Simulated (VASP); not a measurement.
# AlP: band structure with LDA

AlP:

```xyz
4
Lattice="3.8624 0.0000 0.0000 0.0000 5.4623 0.0000 0.0000 0.0000 3.8319" Properties=species:S:1:pos:R:3 pbc="T T T"
Al    0.0000    5.4590    0.0000
Al    1.9312    2.7279    1.9160
P     0.0000    1.3688    1.9160
P     1.9312    4.1000    0.0000
```

The cell was built by a generator and isn't the measured one.

```
Program                : VASP 6.6.1
Task                   : band structure
Functional             : LDA
Potentials or basis    : VASP PAW LDA potentials, release 64 (Al, P)
Cutoff                 : 520 eV
k mesh                 : 6 × 5 × 6
Occupations            : gaussian, width 0.02 eV
Spin                   : no spin polarisation
Further INCAR settings : ALGO = Normal; EDIFF = 1e-06; NBANDS = 16
```

The pressure is -0.6 GPa. The band gap on the k mesh is 1.38 eV and the band gap along the path is 1.38 eV.

Stress tensor (GPa, compression positive):
```
-1.00  0.00  0.00
 0.00 -0.87  0.00
 0.00  0.00 -0.01
```

Levels at the corners of the path, in eV from the valence-band top:
| point | band 5 | band 6 | band 7 | band 8 | band 9 | band 10 | band 11 | band 12 |
| --- | --- | --- | --- | --- | --- | --- | --- | --- |
| Γ | -2.11 | -0.07 | -0.05 | 0.00 | 1.40 | 2.32 | 3.13 | 4.39 |
| X | -2.95 | -2.95 | -0.84 | -0.84 | 3.68 | 3.68 | 5.96 | 5.96 |
| X | -2.95 | -2.95 | -0.84 | -0.84 | 3.68 | 3.68 | 5.96 | 5.96 |
| S | -2.18 | -2.18 | -2.18 | -2.18 | 1.38 | 1.38 | 2.28 | 2.28 |
| S | -2.18 | -2.18 | -2.18 | -2.18 | 1.38 | 1.38 | 2.28 | 2.28 |
| Y | -2.93 | -2.93 | -0.91 | -0.91 | 3.60 | 3.60 | 5.90 | 5.90 |
| Y | -2.93 | -2.93 | -0.91 | -0.91 | 3.60 | 3.60 | 5.90 | 5.90 |
| Γ | -2.11 | -0.07 | -0.05 | 0.00 | 1.40 | 2.32 | 3.13 | 4.39 |
| Γ | -2.11 | -0.07 | -0.05 | 0.00 | 1.40 | 2.32 | 3.13 | 4.39 |
| Z | -1.38 | -1.38 | -1.29 | -1.29 | 2.71 | 2.71 | 3.93 | 3.93 |
| Z | -1.38 | -1.38 | -1.29 | -1.29 | 2.71 | 2.71 | 3.93 | 3.93 |
| U | -0.82 | -0.82 | -0.76 | -0.76 | 2.68 | 2.68 | 4.68 | 4.68 |
| U | -0.82 | -0.82 | -0.76 | -0.76 | 2.68 | 2.68 | 4.68 | 4.68 |
| R | -3.28 | -3.28 | -2.92 | -2.92 | 4.15 | 4.15 | 5.81 | 5.81 |
| R | -3.28 | -3.28 | -2.92 | -2.92 | 4.15 | 4.15 | 5.81 | 5.81 |
| T | -0.84 | -0.84 | -0.83 | -0.83 | 2.62 | 2.62 | 4.67 | 4.67 |
| T | -0.84 | -0.84 | -0.83 | -0.83 | 2.62 | 2.62 | 4.67 | 4.67 |
| Z | -1.38 | -1.38 | -1.29 | -1.29 | 2.71 | 2.71 | 3.93 | 3.93 |
| Y | -2.93 | -2.93 | -0.91 | -0.91 | 3.60 | 3.60 | 5.90 | 5.90 |
| T | -0.84 | -0.84 | -0.83 | -0.83 | 2.62 | 2.62 | 4.67 | 4.67 |
| U | -0.82 | -0.82 | -0.76 | -0.76 | 2.68 | 2.68 | 4.68 | 4.68 |
| X | -2.95 | -2.95 | -0.84 | -0.84 | 3.68 | 3.68 | 5.96 | 5.96 |
| S | -2.18 | -2.18 | -2.18 | -2.18 | 1.38 | 1.38 | 2.28 | 2.28 |
| R | -3.28 | -3.28 | -2.92 | -2.92 | 4.15 | 4.15 | 5.81 | 5.81 |

Run time: 54 s on 1 thread of Intel(R) Xeon(R) 6975P-C (Granite Rapids) (shared host), peak memory 0.21 GiB.

LDA gaps usually lie below the measured ones, often by a third to a half.
